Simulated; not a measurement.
The calculation used an electronic-structure code, DFT PBE, scalar-relativistic, plane waves, PAW. The final run on the 6-atom cell used 420 eV, a Γ-centred 10×10×10 mesh, 0.02 eV smearing and no spin polarisation.

The zero of energy is the elements' standard structures at the same level; no fitted shifts are applied.

Task: Find a candidate tetragonal semiconductor with formula Be₃Te₂Se, with a gap near 2.0 eV, a formation energy near −0.47 eV/atom and about 21 Å³ per atom, in a cell of 6 atoms. Its symmetry should be I-4m2 (No. 119).

Result: Be₃Te₂Se, space group I-4m2 (No. 119). Around Be on a site of symmetry -4m2 lie 4 Te at 2.42 Å; around Be on a site of symmetry 2mm lie 2 Se at 2.30 Å and 2 Te at 2.43 Å; Te is surrounded by 4 Be at 2.42–2.43 Å; Se is surrounded by 4 Be at 2.30 Å.

Space group I-4m2 (No. 119). a = 3.898 Å, b = 3.898 Å, c = 16.484 Å, α = 90.00°, β = 90.00°, γ = 90.00°
```json
{"atom": "Be", "site": "2c", "symmetry": "-4m2", "x": "0.0000", "y": "0.5000", "z": "0.2500"}
{"atom": "Be", "site": "4f", "symmetry": "2mm.", "x": "0.5000", "y": "0.0000", "z": "0.0746"}
{"atom": "Te", "site": "4e", "symmetry": "2mm.", "x": "0.5000", "y": "0.5000", "z": "0.1625"}
{"atom": "Se", "site": "2a", "symmetry": "-4m2", "x": "0.0000", "y": "0.0000", "z": "0.0000"}
```

The volume per atom is 20.87 Å³ and the density is 4.79 g/cm³. The energy over the elements is −0.475 eV/atom. The gap on the 10×10×10 mesh of the 6-atom cell is 2.04 eV.

It was reached by relaxing an invented guess, and it needn't be the stable form of this composition. The answer needn't be unique; the calculation gave this one.

These runs have no spin–orbit coupling, which can matter for Te. Kohn–Sham gaps at this level usually fall short of measured ones. The missing spin–orbit coupling can work the other way here. The reference forms of Se and Te are held partly by dispersion forces, which this level lacks. A later test with randomly moved atoms came back to the same energy, though modes that don't fit the test's cell weren't probed.

Timing: of two of the runs behind this (PBE cell relaxation; inputs of 6 atoms), the shorter took 11 s of wall time and the longer 83 s, on one thread of Intel Xeon 6975P-C (Granite Rapids). Launch command: `dft run input.yaml --threads 1 --pin off --max-ram 2560MiB --backend cpu --events-out ev --progress --plain --runs-dir out`. The hosts were shared, and the program was a development build.
